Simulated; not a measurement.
**linear Ni chain: how converged is the conductance?**

Wanted: the settings that a converged conductance needs.

Method: DFT PBE, plane waves, PAW; relaxation of a chain's period, in the first sound run; inputs show where later runs differ.

### Step 1. The starting structure

The cell holds 1 atom: 1 Ni. Its edges and angles: a = 7.500 Å, b = 7.500 Å, c = 2.306 Å, α = 90.0°, β = 90.0°, γ = 90.0°. Vacuum lies along a and b. The structure's axis is c.

Structure file:

```cif
data_structure
_symmetry_space_group_name_H-M 'P 1'
_symmetry_Int_Tables_number 1
_cell_length_a 7.5000
_cell_length_b 7.5000
_cell_length_c 2.3064
_cell_angle_alpha 90.000
_cell_angle_beta 90.000
_cell_angle_gamma 90.000
_cell_volume 129.73
loop_
_atom_site_label
_atom_site_type_symbol
_atom_site_fract_x
_atom_site_fract_y
_atom_site_fract_z
_atom_site_occupancy
Ni1 Ni 0.50000 0.50000 0.00000 1
```

### Step 2. Relaxation of atoms and period

Band widths follow the bond lengths, so the chain is relaxed first. The atoms and the third cell vector are free; the box across stays fixed as vacuum. Moments are seeded so that a magnetic state can form if it lies lower. A Fermi-Dirac smearing is set since the result may be a metal. The pressure printed is a third of the stress's trace over the whole box, vacuum included; only the stress along the axis is relaxed.

File input.yaml:

```yaml
crystal:
  lattice:
    - [7.5, 0.0, 0.0]
    - [0.0, 7.5, 0.0]
    - [0.0, 0.0, 2.3064]
  atoms:
    - { symbol: Ni, position: [0.5, 0.5, 0.0], spin: 1.0 }
magnetization:
  spin_polarized: true
kpoints:
  mp_grid: { grid: [1, 1, 35] }
scf:
  occupations: { method: fermi_dirac, width: 0.05 }
hamiltonian:
  xc: pbe
relax:
  cell: { fix: [a, b, alpha, beta, gamma] }
  max_steps: 60
```

Run with:

```bash
dft run input.yaml --threads 4 --pin off --max-ram 8192MiB --backend cpu --events-out ev --progress --plain --runs-dir out
```

Numbers of over 12 decimals in the logs are rounded to 6 here.

The log of the run:

```text
Engine: dft, x86_64-unknown-linux-gnu
Pseudopotentials: kind: paw
Pseudopotential: Ni, paw, valence charge 18, recommended cutoff 420 eV (normal), Ni.paw
Functional definition: PBE
  parameter kappa = 0.804
  parameter beta = 0.066725
  exchange = pbe_x(kappa = kappa, mu = beta*pi^2/3)
  correlation = pbe_c(beta = beta)
Crystal: 1 atoms, lattice volume = 129.735 Å³
Basis set: ecut = 420 eV, 2527 PW (Γ), exchange–correlation on 108×108×32 points (8 copies of the dense FFT grid, shifted against one another)
Bands: 14, of which v1, the nominal top of the filled ones, is band 9 counted from 1 (8 counted from 0)
Symmetry: 16 space group operations
Space group: P4/mmm (ITA 123), of the structure as read, at distance tolerance 5.1e-5 Å
Magnetic group: BNS 123.339 (UNI 999), of the structure as read, at distance tolerance 5.1e-5 Å
k-points: 18 of 35
Non-local potential: Ni, projectors of the file, l = 0: 3, l = 1: 2, l = 2: 3, l = 3: 1
PAW form: soft (Blöchl's): semilocal exchange-correlation on the pseudo side does not see the compensation charge
PAW one-centre angular grid: Ni, 590 points (default); XC on 64 Gauss nodes
Initial density: superposition of atomic densities (neutral atoms: chi_scale 0, normalization atom)
Starting moments: Σ|m| = 1 μB on 1 of 1 site
Initial wavefunctions: pseudopotential atomic-orbital guess
Functional: x = pbe(κ = 0.804, μ = 0.219515), c = pbe(β = 0.066725)
SCF iter   1: F=—  HF=-5835.688372 eV  |F-HF|=—  |Δ(HF+E_count)|=         —  Δρ=3.26e-2 (↑3.26e-2 ↓1.11e-2)  dr2=1.77e0  dr2_m=1.90e-1  M=1.238 μB ∫|m|=1.242 μB  β_m=0.30  ethr=3.10e-3  ⟨swp⟩=5.3  Hψ=2947  notcnv=0
Mixer restart at iter 1: flushing history
preconditioner: auto → LDOS  [metal: Δε(μ)=0.020 eV  Ē_g=6.635 eV  σ=0.050 eV  W_gap=0.10  n_scr=20 (ndim 8)  ℏωp=10.3 eV  f_vac=0.709  D(μ)=5.74/eV (n_scr^D=38)]
spin=Collinear: LDOS preconditioning applied to the charge; magnetization (m = ρ↑ − ρ↓) channel mixes plain (no charge-response kernel on spin).
SCF iter   2: F=—  HF=-5836.140544 eV  |F-HF|=—  |Δ(HF+E_count)|=   4.52e-1  Δρ=1.87e-2 (↑1.87e-2 ↓7.13e-3)  dr2=4.54e-1  dr2_m=1.37e-1  M=1.289 μB ∫|m|=1.296 μB  β_m=0.49  ethr=3.10e-3  ⟨swp⟩=2.3  Hψ=1143  notcnv=0  defer=8
SCF iter   3: F=—  HF=-5836.739192 eV  |F-HF|=—  |Δ(HF+E_count)|=   5.99e-1  Δρ=4.94e-3 (↑4.94e-3 ↓4.02e-3)  dr2=8.00e-2  dr2_m=4.51e-3  M=1.225 μB ∫|m|=1.256 μB  β_m=0.57  ethr=2.52e-3  ⟨swp⟩=2.9  Hψ=955  notcnv=0  defer=8
SCF iter   4: F=—  HF=-5836.880120 eV  |F-HF|=—  |Δ(HF+E_count)|=         —  Δρ=3.13e-3 (↑1.47e-3 ↓3.13e-3)  dr2=3.61e-3  dr2_m=5.74e-3  M=1.199 μB ∫|m|=1.233 μB  β_m=0.57  ethr=4.44e-4  ⟨swp⟩=2.7  Hψ=1026  notcnv=0  defer=8
Mixer restart at iter 4: flushing history
SCF iter   5: F=—  HF=-5836.892268 eV  |F-HF|=—  |Δ(HF+E_count)|=   1.21e-2  Δρ=1.80e-3 (↑1.15e-3 ↓1.80e-3)  dr2=7.09e-4  dr2_m=2.21e-3  M=1.196 μB ∫|m|=1.228 μB  β_m=0.79  ethr=2.01e-5  ⟨swp⟩=2.0  Hψ=947  notcnv=0  defer=8
SCF iter   6: F=—  HF=-5836.898437 eV  |F-HF|=—  |Δ(HF+E_count)|=   6.17e-3  Δρ=1.75e-3 (↑3.81e-4 ↓1.75e-3)  dr2=2.27e-3  dr2_m=7.51e-4  M=1.180 μB ∫|m|=1.210 μB  β_m=0.83  ethr=3.94e-6  ⟨swp⟩=2.0  Hψ=1027  notcnv=0  defer=10
SCF iter   7: F=—  HF=-5836.898624 eV  |F-HF|=—  |Δ(HF+E_count)|=   1.86e-4  Δρ=1.35e-3 (↑7.71e-5 ↓1.35e-3)  dr2=2.94e-4  dr2_m=5.58e-4  M=1.183 μB ∫|m|=1.212 μB  β_m=0.68  ethr=3.94e-6  ⟨swp⟩=2.1  Hψ=945  notcnv=0  defer=10
SCF iter   8: F=-5836.903317 eV  HF=-5836.901742 eV  |F-HF|=1.58e-3  |Δ(HF+E_count)|=   3.12e-3  Δρ=2.24e-3 (↑1.26e-4 ↓2.24e-3)  dr2=7.57e-4  dr2_m=1.55e-3  M=1.185 μB ∫|m|=1.214 μB  β_m=0.35  ethr=1.63e-6  ⟨swp⟩=2.0  Hψ=934  notcnv=0  defer=10
SCF iter   9: F=-5836.906213 eV  HF=-5836.905033 eV  |F-HF|=1.18e-3  |Δ(HF+E_count)|=   3.29e-3  Δρ=1.93e-3 (↑6.21e-5 ↓1.93e-3)  dr2=5.96e-4  dr2_m=1.16e-3  M=1.187 μB ∫|m|=1.218 μB  β_m=0.96  ethr=1.63e-6  ⟨swp⟩=2.0  Hψ=900  notcnv=0  defer=10
SCF iter  10: F=-5836.899981 eV  HF=-5836.899146 eV  |F-HF|=8.35e-4  |Δ(HF+E_count)|=   5.89e-3  Δρ=1.64e-3 (↑8.97e-5 ↓1.64e-3)  dr2=4.29e-4  dr2_m=8.05e-4  M=1.184 μB ∫|m|=1.213 μB  β_m=0.96  ethr=1.63e-6  ⟨swp⟩=2.0  Hψ=1078  notcnv=0  defer=10  recentre
SCF iter  11: F=-5836.907559 eV  HF=-5836.907537 eV  |F-HF|=2.13e-5  |Δ(HF+E_count)|=   8.39e-3  Δρ=3.52e-4 (↑3.79e-5 ↓3.52e-4)  dr2=3.39e-5  dr2_m=3.59e-5  M=1.192 μB ∫|m|=1.225 μB  β_m=0.97  ethr=1.63e-6  ⟨swp⟩=2.4  Hψ=1048  notcnv=0  defer=10
SCF iter  12: F=-5836.907084 eV  HF=-5836.906352 eV  |F-HF|=7.32e-4  |Δ(HF+E_count)|=   1.19e-3  Δρ=1.56e-3 (↑9.65e-6 ↓1.56e-3)  dr2=3.76e-4  dr2_m=7.25e-4  M=1.189 μB ∫|m|=1.221 μB  β_m=0.97  ethr=1.88e-7  ⟨swp⟩=2.5  Hψ=1219  notcnv=0  defer=10  recentre
SCF iter  13: F=-5836.905409 eV  HF=-5836.899147 eV  |F-HF|=6.26e-3  |Δ(HF+E_count)|=   7.20e-3  Δρ=4.53e-3 (↑4.09e-5 ↓4.53e-3)  dr2=3.18e-3  dr2_m=6.15e-3  M=1.196 μB ∫|m|=1.233 μB  β_m=0.97  ethr=1.88e-7  ⟨swp⟩=3.1  Hψ=1264  notcnv=0  defer=10  recentre
SCF iter  14: F=-5836.907573 eV  HF=-5836.907566 eV  |F-HF|=6.85e-6  |Δ(HF+E_count)|=   8.42e-3  Δρ=1.98e-4 (↑6.12e-6 ↓1.98e-4)  dr2=5.98e-6  dr2_m=1.19e-5  M=1.191 μB ∫|m|=1.224 μB  β_m=0.76  ethr=1.88e-7  ⟨swp⟩=3.0  Hψ=1457  notcnv=0  defer=10
SCF iter  15: F=-5836.907576 eV  HF=-5836.907575 eV  |F-HF|=9.77e-7  |Δ(HF+E_count)|=   8.82e-6  Δρ=5.81e-5 (↑1.71e-6 ↓5.81e-5)  dr2=6.04e-7  dr2_m=1.03e-6  M=1.192 μB ∫|m|=1.224 μB  β_m=0.87  ethr=3.32e-8  ⟨swp⟩=2.7  Hψ=831  notcnv=0  defer=10
SCF iter  16: F=-5836.907576 eV  HF=-5836.907576 eV  |F-HF|=1.38e-7  |Δ(HF+E_count)|=   9.59e-7  Δρ=2.28e-5 (↑1.29e-6 ↓2.28e-5)  dr2=9.28e-8  dr2_m=1.53e-7  M=1.192 μB ∫|m|=1.224 μB  β_m=0.94  ethr=3.36e-9  ⟨swp⟩=1.9  Hψ=555  notcnv=0  defer=10
SCF iter  17: F=-5836.907576 eV  HF=-5836.907576 eV  |F-HF|=1.63e-8  |Δ(HF+E_count)|=   1.89e-7  Δρ=7.66e-6 (↑8.14e-7 ↓7.66e-6)  dr2=1.13e-8  dr2_m=1.74e-8  M=1.192 μB ∫|m|=1.224 μB  β_m=0.74  ethr=5.15e-10  ⟨swp⟩=2.8  Hψ=849  notcnv=0  defer=10
SCF iter  18: F=-5836.907576 eV  HF=-5836.907576 eV  |F-HF|=2.40e-9  |Δ(HF+E_count)|=   3.04e-8  Δρ=4.84e-6 (↑3.30e-7 ↓4.84e-6)  dr2=5.23e-9  dr2_m=7.29e-9  M=1.192 μB ∫|m|=1.224 μB  ethr=6.29e-11  ⟨swp⟩=1.7  Hψ=1616  notcnv=0
at 2 of the mixer's solves, the last at iteration 8, it left a direction of its history that read negative out of its fit and stepped the other way along it
SCF 1 converged in 18 iterations: F = -5836.907576 eV  dr2 = 5.23e-9
  greatest PAW one-centre occupation: 1.002 electrons in one spin orbital (limit 2), on the Ni atom at site 0 (counted from 0), in its partial waves of l = 1
[...]
SCF iter   6: F=—  HF=-5836.955575 eV  |F-HF|=—  |Δ(HF+E_count)|=   1.53e-5  Δρ=1.22e-4 (↑4.17e-5 ↓1.22e-4)  dr2=1.73e-5  dr2_m=2.67e-6  M=1.141 μB ∫|m|=1.182 μB  β_m=0.80  ethr=7.06e-8  ⟨swp⟩=2.1  Hψ=649  notcnv=0
SCF iter   7: F=—  HF=-5836.955578 eV  |F-HF|=—  |Δ(HF+E_count)|=   2.39e-6  Δρ=3.24e-5 (↑1.02e-5 ↓3.24e-5)  dr2=9.96e-7  dr2_m=2.20e-7  M=1.140 μB ∫|m|=1.182 μB  β_m=0.80  ethr=7.06e-8  ⟨swp⟩=2.1  Hψ=690  notcnv=0
SCF iter   8: F=—  HF=-5836.955578 eV  |F-HF|=—  |Δ(HF+E_count)|=   2.48e-7  Δρ=4.76e-6 (↑2.41e-6 ↓4.76e-6)  dr2=8.15e-9  dr2_m=8.56e-9  M=1.140 μB ∫|m|=1.182 μB  β_m=0.90  ethr=5.53e-9  ⟨swp⟩=2.9  Hψ=983  notcnv=0
SCF iter   9: F=-5836.955578 eV  HF=-5836.955578 eV  |F-HF|=9.85e-10  |Δ(HF+E_count)|=   9.88e-9  Δρ=1.31e-6 (↑3.61e-7 ↓1.31e-6)  dr2=1.59e-9  dr2_m=5.34e-10  M=1.140 μB ∫|m|=1.182 μB  ethr=4.53e-11  ⟨swp⟩=2.7  Hψ=1896  notcnv=0
SCF 3 converged in 9 iterations: F = -5836.955578 eV  dr2 = 1.59e-9
relax step   3: F+E_penalty+E_count = -5836.95557789 eV  Δ(F+E_penalty+E_count) = -2.090e-2 eV  max|allowed force component| = 0.000e0 eV/Å  Δτ_max = 0.0000 Å  P = +0.158 GPa  Ω = 120.984 Å³  energy of the carried Pulay correction = +4.844e-4 eV  fix = [a, b, alpha, beta, gamma]  reactions: a -0.119, b -0.119 GPa  (9 SCF iters, dr2 threshold 1.00e-7 eV, accepted)
[...]
relax step   4: F+E_penalty+E_count = -5836.95913545 eV  Δ(F+E_penalty+E_count) = -3.558e-3 eV  max|allowed force component| = 0.000e0 eV/Å  Δτ_max = 0.0000 Å  P = -0.072 GPa  Ω = 122.615 Å³  energy of the carried Pulay correction = +3.928e-4 eV  fix = [a, b, alpha, beta, gamma]  reactions: a -0.119, b -0.119 GPa  (8 SCF iters, dr2 threshold 1.00e-7 eV, accepted)
Basis set: ecut = 420 eV, 2431 PW (Γ), exchange–correlation on 108×108×30 points (8 copies of the dense FFT grid, shifted against one another)
Initial wavefunctions: pseudopotential atomic-orbital guess (no wavefunctions were taken with the density)
iter 1 solved again at ethr=1.67e-7 eV; its pass at ethr=3.10e-3 eV (dr2=3.01e-5 eV) is discarded
SCF iter   1: F=—  HF=-5836.958609 eV  |F-HF|=—  |Δ(HF+E_count)|=         —  Δρ=1.02e-4 (↑3.48e-5 ↓1.02e-4)  dr2=1.23e-5  dr2_m=1.92e-6  M=1.158 μB ∫|m|=1.195 μB  β_m=0.65  ethr=1.67e-7  ⟨swp⟩=3.0  Hψ=4265  notcnv=0
preconditioner: auto → LDOS  [metal: Δε(μ)=0.048 eV  Ē_g=6.867 eV  σ=0.050 eV  W_gap=0.24  n_scr=8 (ndim 8)  ℏωp=10.6 eV  f_vac=0.740  D(μ)=2.55/eV (n_scr^D=20)]
spin=Collinear: LDOS preconditioning applied to the charge; magnetization (m = ρ↑ − ρ↓) channel mixes plain (no charge-response kernel on spin).
SCF iter   2: F=—  HF=-5836.958607 eV  |F-HF|=—  |Δ(HF+E_count)|=   2.34e-6  Δρ=5.09e-5 (↑5.09e-5 ↓4.53e-5)  dr2=8.20e-6  dr2_m=1.61e-8  M=1.157 μB ∫|m|=1.194 μB  β_m=0.57  ethr=6.83e-8  ⟨swp⟩=2.1  Hψ=806  notcnv=0
SCF iter   3: F=—  HF=-5836.958605 eV  |F-HF|=—  |Δ(HF+E_count)|=   2.05e-6  Δρ=3.28e-5 (↑1.74e-5 ↓3.28e-5)  dr2=5.34e-7  dr2_m=5.36e-7  M=1.157 μB ∫|m|=1.194 μB  β_m=0.57  ethr=4.55e-8  ⟨swp⟩=2.3  Hψ=656  notcnv=0
SCF iter   4: F=—  HF=-5836.958606 eV  |F-HF|=—  |Δ(HF+E_count)|=   7.76e-7  Δρ=2.31e-5 (↑2.31e-5 ↓7.49e-6)  dr2=7.65e-7  dr2_m=1.06e-7  M=1.157 μB ∫|m|=1.194 μB  β_m=0.60  ethr=2.96e-9  ⟨swp⟩=2.0  Hψ=899  notcnv=0
SCF iter   5: F=—  HF=-5836.958606 eV  |F-HF|=—  |Δ(HF+E_count)|=   5.07e-7  Δρ=1.19e-5 (↑1.19e-5 ↓4.55e-6)  dr2=2.09e-7  dr2_m=3.01e-8  M=1.157 μB ∫|m|=1.194 μB  β_m=0.80  ethr=2.96e-9  ⟨swp⟩=1.7  Hψ=584  notcnv=0
SCF iter   6: F=—  HF=-5836.958606 eV  |F-HF|=—  |Δ(HF+E_count)|=   1.39e-8  Δρ=3.72e-6 (↑3.72e-6 ↓1.45e-6)  dr2=2.28e-8  dr2_m=2.17e-9  M=1.157 μB ∫|m|=1.194 μB  β_m=0.59  ethr=1.16e-9  ⟨swp⟩=1.6  Hψ=547  notcnv=0
SCF iter   7: F=—  HF=-5836.958606 eV  |F-HF|=—  |Δ(HF+E_count)|=   2.01e-8  Δρ=5.20e-7 (↑3.41e-7 ↓5.20e-7)  dr2=4.09e-10  dr2_m=6.31e-11  M=1.157 μB ∫|m|=1.194 μB  β_m=0.79  ethr=1.27e-10  ⟨swp⟩=2.1  Hψ=625  notcnv=0
SCF iter   8: F=—  HF=-5836.958606 eV  |F-HF|=—  |Δ(HF+E_count)|=   1.61e-8  Δρ=2.01e-7 (↑2.01e-7 ↓1.52e-7)  dr2=5.46e-11  dr2_m=1.16e-11  M=1.157 μB ∫|m|=1.194 μB  β_m=0.72  ethr=2.27e-12  ⟨swp⟩=2.1  Hψ=701  notcnv=0
SCF iter   9: F=—  HF=-5836.958606 eV  |F-HF|=—  |Δ(HF+E_count)|=  6.37e-12  Δρ=9.04e-8 (↑2.66e-8 ↓9.04e-8)  dr2=1.76e-12  dr2_m=3.00e-12  M=1.157 μB ∫|m|=1.194 μB  β_m=0.86  ethr=1.00e-12  ⟨swp⟩=1.6  Hψ=525  notcnv=0
SCF iter  10: F=—  HF=-5836.958606 eV  |F-HF|=—  |Δ(HF+E_count)|=  1.36e-11  Δρ=4.49e-8 (↑1.76e-8 ↓4.49e-8)  dr2=3.55e-13  dr2_m=8.73e-13  M=1.157 μB ∫|m|=1.194 μB  β_m=0.93  ethr=1.00e-12  ⟨swp⟩=1.2  Hψ=512  notcnv=0
SCF iter  11: F=-5836.958606 eV  HF=-5836.958606 eV  |F-HF|=3.64e-12  |Δ(HF+E_count)|=  3.64e-12  Δρ=6.88e-8 (↑1.15e-8 ↓6.88e-8)  dr2=3.12e-12  dr2_m=1.40e-12  M=1.157 μB ∫|m|=1.194 μB  ethr=1.00e-12  ⟨swp⟩=3.6  Hψ=1837  notcnv=0
SCF 5 converged in 11 iterations: F = -5836.958606 eV  dr2 = 3.12e-12
relax step   5: F+E_penalty+E_count = -5836.95860603 eV  Δ(F+E_penalty+E_count) = +5.294e-4 eV  max|allowed force component| = 0.000e0 eV/Å  Δτ_max = 0.0000 Å  P = -0.070 GPa  Ω = 122.615 Å³  fix = [a, b, alpha, beta, gamma]  reactions: a -0.117, b -0.117 GPa  stress off target by 2.52e-2 GPa on what of the cell is left free  SCF on the basis re-selected at this cell (its energy is not comparable with the rows above)  (11 SCF iters)
basis re-selected at this cell: Δ(F+E_penalty+E_count) = +5.294e-4 eV, ΔP = +0.002 GPa vs the last step (what re-selecting the basis moved, of the pressure what is left beyond the Pulay correction that the steps carried, after the strain that the cell walked since its last selection, with what the two solves' SCF thresholds leave and, on support functions, any second-order correction that the steps lacked; it is no measure of the basis error at this ecutwfc). The dense FFT grid was sized anew with the basis: this SCF ran on 54×54×15 points, the steps before it on 54×54×16, so part of this shift can come from that change (see relax.cell in the input reference). [rest of the remark cut]
SCF converged after 11 iterations
Magnetization: 1.1566 μB (9.5783 up, 8.4217 down)
Absolute magnetization: 1.1937 μB (∫|ρ↑−ρ↓|, with the PAW one-centre terms)
Spin contamination: 0.0077 ħ² per cell (⟨S²⟩ above its minimum at these occupations)
Per-site moments (μB) at R_I (Å): [(1.111398, 0.899180)]
Free energy (F): -5836.958606 eV
Harris-Foulkes:  -5836.958606 eV  (|F-HF|=3.64e-12)
Internal energy: -5836.936977 eV  (E = F + TS)
E sigma→0 (E₀):  -5836.947791 eV
Entropy (-TS):   -0.021629 eV (-21.629 meV/atom)
Fermi energy:    -2.877176 eV
--- Per-component energies (eV) ---
  E_band       = -649.893675
  E_kinetic    = 280.133497
  E_local      = -8338.552871  (includes V_loc(G=0)·N_el)
  E_nonlocal   = 644.447635
  E_hartree    = 3702.676033
  E_xc         = -80.639742
  E_vxc        = -103.546105  (∫ρ·V_xc dr)
  E_paw        = -1636.616110  (= ΣΔE_a)
  E_vpaw       = -537.728603  (= ΣTr[D̂ρ^β])
  E_aug_tail   = 0.000532  (compensation charges beyond the density's cutoff)
  E_ewald      = -408.385951
  E_smearing   = -0.021629  (= −TS)
  E_closure    = -0.000000  (closes the sum)
  Σ components = -5836.958606   (vs F -5836.958606, Δ=0.00e0)
--- Forces (eV/Å), atoms counted from 1 ---
  atom   1  Ni     0.00000000     0.00000000     0.00000000
  max |Σ_I F_I| component: 2.27e-28 eV/Å
--- Stress (GPa, compression-positive) ---
       -0.117445       0.000000       0.000000
        0.000000      -0.117445       0.000000
        0.000000       0.000000       0.025202
  P = ⅓ Tr σ = -0.0699 GPa (-0.699 kbar)
--- Relaxed structure (4 steps of the walk, 4 accepted, 1 SCFs on fresh bases) ---
  F+E_penalty+E_count = -5836.95860603 eV   max|allowed force component| = 0.000e0 eV/Å   (the final SCF, on the basis selected at the relaxed cell)
  cell:  # Å, volume = 122.6154 Å³
    - [7.5, 0.0, 0.0]
    - [0.0, 7.5, 0.0]
    - [0.0, 0.0, 2.179829]
  atoms:
    - { symbol: Ni, position: [0.5, 0.5, 0.0] }
```

The job ended after 2.6 s (4 threads of AMD EPYC 9R45 (Zen 5), shared host; peak memory 0.48 GiB; 8.4 s of CPU time).

Relaxation path:

| step | energy less that of the first step (eV) | largest force component (eV/Å) | pressure (GPa) | volume (Å³) |
| --- | --- | --- | --- | --- |
| 1 | 0.0000 | 0.0000 | -0.78 | 129.73 |
| 2 | -0.0271 | 0.0000 | -0.60 | 127.39 |
| 3 | -0.0480 | 0.0000 | 0.16 | 120.98 |
| 4 | -0.0516 | 0.0000 | -0.07 | 122.62 |
| 5* | -0.0510 | 0.0000 | -0.07 | 122.62 |

Relaxation steps marked * repeat the geometry before them on a plane-wave basis chosen anew for their cell, so energy and pressure can jump there.

| cell as run | before | after | change |
| --- | --- | --- | --- |
| c (Å) | 2.306 | 2.180 | -5.5 % |

The relaxed structure:

```cif
data_structure
_symmetry_space_group_name_H-M 'P 1'
_symmetry_Int_Tables_number 1
_cell_length_a 7.5000
_cell_length_b 7.5000
_cell_length_c 2.1798
_cell_angle_alpha 90.000
_cell_angle_beta 90.000
_cell_angle_gamma 90.000
_cell_volume 122.62
loop_
_atom_site_label
_atom_site_type_symbol
_atom_site_fract_x
_atom_site_fract_y
_atom_site_fract_z
_atom_site_occupancy
Ni1 Ni 0.50000 0.50000 0.00000 1
```

Numbers from this step:

* energy at zero smearing: -5836.9478 eV
* total moment: 1.157 μB
* absolute moment: 1.194 μB
* cell length along the wire: 2.180 Å

Site moment by atom:

| atom | site moment (μB) |
| --- | --- |
| Ni1 | 1.11 |

The cell's length comes to 2.180 Å with an absolute moment of 1.19 μB a cell.

[end of part 1 of 4]

[Logs are printed without paths, hosts, clocks, repeated set-up lines and the standing remarks that a program may print on its own settings, such as how far it seeks lower states.]

[Hosts, paths, dates, database ids (printed as entryN), source tags and the programs' standing remarks are cut or masked in the printed files.]
